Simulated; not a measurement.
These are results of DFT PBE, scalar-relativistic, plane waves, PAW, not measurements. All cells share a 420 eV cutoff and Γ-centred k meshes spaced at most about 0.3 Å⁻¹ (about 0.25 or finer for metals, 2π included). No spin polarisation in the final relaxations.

These are static total energies at zero pressure.

Compare these two cells of Cd₂I₃, each relaxed at this level.

A.

```yaml
crystal:
  lattice:
    - [3.68433, 2.12715, 4.01062]
    - [-3.68433, 2.12715, 4.01062]
    - [0.00000, -4.25430, 4.01062]
  atoms:
    - { symbol: Cd, position: [0.32887, 0.32887, 0.32887] }
    - { symbol: Cd, position: [0.67113, 0.67113, 0.67113] }
    - { symbol: I, position: [0.50000, 0.17285, 0.82715] }
    - { symbol: I, position: [0.82715, 0.50000, 0.17285] }
    - { symbol: I, position: [0.17285, 0.82715, 0.50000] }
```

B.

```yaml
crystal:
  lattice:
    - [5.71829, 0.00000, 0.00000]
    - [0.00000, 5.91336, 0.00000]
    - [0.00000, 0.00000, 8.31141]
  atoms:
    - { symbol: Cd, position: [0.50000, 0.50000, 0.50000] }
    - { symbol: Cd, position: [0.00000, 0.50000, 0.50000] }
    - { symbol: I, position: [0.00000, 0.00000, 0.50000] }
    - { symbol: I, position: [0.00000, 0.50000, 0.00000] }
    - { symbol: I, position: [0.00000, 0.00000, 0.00000] }
```

Problem. Which would you expect to be lower, and how large is the difference?

Solution. A is lower, by 288 meV/atom. A has space group R32 (No. 155), 37.7 Å³/atom and no gap on its mesh; B has space group Pmmm (No. 47), 56.2 Å³/atom and no gap. Counting I atoms around Cd (those within 1.25 times the shortest such distance or 1.15 times the sum of covalent radii; a plus sign parts nearer from farther groups; the shortest distance is added where it is long for a bond; a slash parts the counts of unlike sites), A has Cd 6 and B has Cd 2/4+4 from 4.1 Å. B holds I–I chains (shortest 2.96 Å); in A the shortest I–I distance is 4.01 Å. In A, Cd has 6 I at 3.16–3.17 Å; I has 4 Cd at 3.16–3.17 Å. In B, around Cd on its first site lie 2 Cd at 2.86 Å; Cd on its second site is surrounded by 2 Cd at 2.86 Å and 2 I at 2.96 Å; around I on its first site lie 2 Cd at 2.96 Å; 2 more sites not described. Both come from invented guesses. A third cell relaxed alike, in P-3m1, lies 92 meV/atom below the lower of the two.

Weakly bound directions are ill-defined at this level, which has no dispersion term (Pmmm), and this can change margins and order among such cells. Spin–orbit coupling, which can matter for I, is left out. In R32, Pmmm an odd number of electrons in the primitive cell allows no gap without spin; a larger cell or a magnetic state could open one. Cells relaxed within their symmetry can be saddle points.

Time and hardware: 3 of the runs behind this (PBE cell relaxation; inputs of 5 atoms) took 79 s to 2.8 min of wall time each, on one thread of AMD EPYC 9R14 (Zen 4). Launch command: `dft run input.yaml --threads 1 --pin off --max-ram 2560MiB --backend cpu --events-out ev --progress --plain --runs-dir out`. The hosts were shared, so the times are rough. The program was a development build.
